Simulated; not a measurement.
Input and output of a relaxation of cell and atoms on BAs (honeycomb monolayer) (LDA). The starting cell comes from a relaxation with PBE.

```yaml
crystal:
  lattice:
    - [3.3833596033, 0.0, 0.0]
    - [-1.6916798017, 2.9300753666, 0.0]
    - [0.0, 0.0, 24.6]
  atoms:
    - { symbol: B, position: [0.3333333333, 0.6666666667, 0.3333229873] }
    - { symbol: As, position: [0.6666666667, 0.3333333333, 0.3333436793] }
  periodic: [true, true, false]
kpoints:
  mp_grid: { grid: [12, 12, 1] }
hamiltonian:
  xc: lda
scf:
  occupations: { method: fermi_dirac, width: 0.02 }
relax:
  f_tol: 0.005
  cell: {}
```

Some lines of the output have been replaced by numbered gaps.
```
Functional definition: SPW92
Crystal: 2 atoms, lattice volume = 243.872 Å³
[1]
Bands: 13, of which v1, the nominal top of the filled ones, is band 9 counted from 1 (8 counted from 0)
[2]
preconditioner: auto → none  [insulator: Δε(μ)=0.789 eV  σ=0.020 eV  ℏωp=6.7 eV]
relax step 1: F+E_penalty+E_count = -4922.48683981 eV  max|allowed force component| = 9.179e-4 eV/Å  Δτ_max = 0.0000 Å  P = -2.237 N/m  Ω = 243.872 Å³
--- Relaxed structure (4 steps of the walk, 4 accepted, 1 SCFs on fresh bases) ---
[3]
```

Task: Give the withheld lines. They hold the relaxed structure, cutoff and plane waves at Γ, the symmetry found.

Result:
```
[1]
Basis set: ecut = 420 eV, 4787 PW (Γ)
[2]
Symmetry: 6 space group operations
Space group: P3m1 (ITA 156)
[3]
  F+E_penalty+E_count = -4922.50626371 eV   max|allowed force component| = 8.462e-5 eV/Å
  cell:  # Å, volume = 237.2358 Å³
    - [3.337008, 0.000000, 0.000000]
    - [-1.668504, 2.889934, 0.000000]
    - [0.000000, 0.000000, 24.600000]
  atoms:
    - { symbol: B, position: [0.333333, 0.666667, 0.333332] }
    - { symbol: As, position: [0.666667, 0.333333, 0.333334] }
```
Only the leading digits can be foreseen; the rest is this run's record.

In 4 steps the area changed by -2.7 %; between the first SCF and the last, each on a basis chosen for its cell, the energy fell by 9.7 meV an atom. At the end: in-plane lattice: a = 3.337 Å, b = 3.337 Å, γ = 120.0°; thickness between the outer nuclei 0.00 Å. B has 3 As at 1.93 Å; As has 3 B at 1.93 Å.

It took 3.3 s on 1 × NVIDIA H100 80GB HBM3 with 2 threads of AMD EPYC 7R13 Processor (Zen 3) (shared host), load about 1.3 per core; peak host memory 1.3 GiB.

Values at 0 K without nuclear motion; spin polarisation is off, and the phase may be a hypothetical one.

Spin-orbit coupling is left out.
